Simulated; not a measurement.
The elements of this relaxed trial crystal are hidden behind letters.

```
lattice vectors (Å)
   3.2486    0.0000    0.0000
  -1.6243    2.8134    0.0000
   0.0000    0.0000    6.6804
fractional positions
X 0.3333 0.6667 0.0886
X 0.6667 0.3333 0.4580
Z 0.6667 0.3333 0.8421
Q 0.3333 0.6667 0.3612
```

Theory: DFT PBE, scalar-relativistic, plane waves, PAW. Settings of the last relaxation (4-atom cell): 420 eV, 18×18×8 k points, Gaussian smearing of 0.10 eV, no spin polarisation.

* Space group: P3m1 (No. 156)
* Conventional cell: a = 3.249 Å, c = 6.680 Å
* Volume per atom: 15.26 Å³
* Density: 3.04 g/cm³
* Formation energy: −1.75 eV/atom
* Gap on the 18×18×8 mesh of the 4-atom cell: 0 eV (a metal)

Energies are uncorrected and count from the elements' standard states at the same level.

Problem. X is an s-block element of period 2, Z is a p-block element of period 4 and Q is a p-block element of period 2. Which elements are they?

Solution. X = Li, Z = Se, Q = F, so the formula is Li2SeF. Density times volume gives a mean mass of 3.04 × 15.26/1.6605 = 27.9 u per atom, and this set has 28.0 u. Li on its first site is surrounded by 1 F at 1.82 Å and 3 Se at 2.50 Å; around Se lie 4 Li at 2.50–2.57 Å; around F lie 1 Li at 1.82 Å and 3 Li at 1.98 Å; 1 more site not described. Other sets within the hints have nearly the same mass, so mass alone doesn't settle it; this one was computed.

An odd number of electrons in the primitive cell allows no gap without spin; a larger cell or a magnetic state could open one. Symmetry constrained the relaxation, so the result can be a saddle point. Another cell of Li2SeF relaxed alike, in R-3m, lies 22 meV/atom lower, so this cell isn't the stable form at this level.

Wall times with 4 atoms in the input, where recorded: PBE single point (3 runs), 3.6 to 16 s each; PBE cell relaxation (3 runs), 44 s to 2.5 min each. They ran on one thread of Arm Neoverse V1. Launch command: `dft run input.yaml --threads 1 --pin off --max-ram 2560MiB --backend cpu --events-out ev --progress --plain --runs-dir out`. This isn't a like-for-like benchmark. The hosts were shared, and the program was a development build.
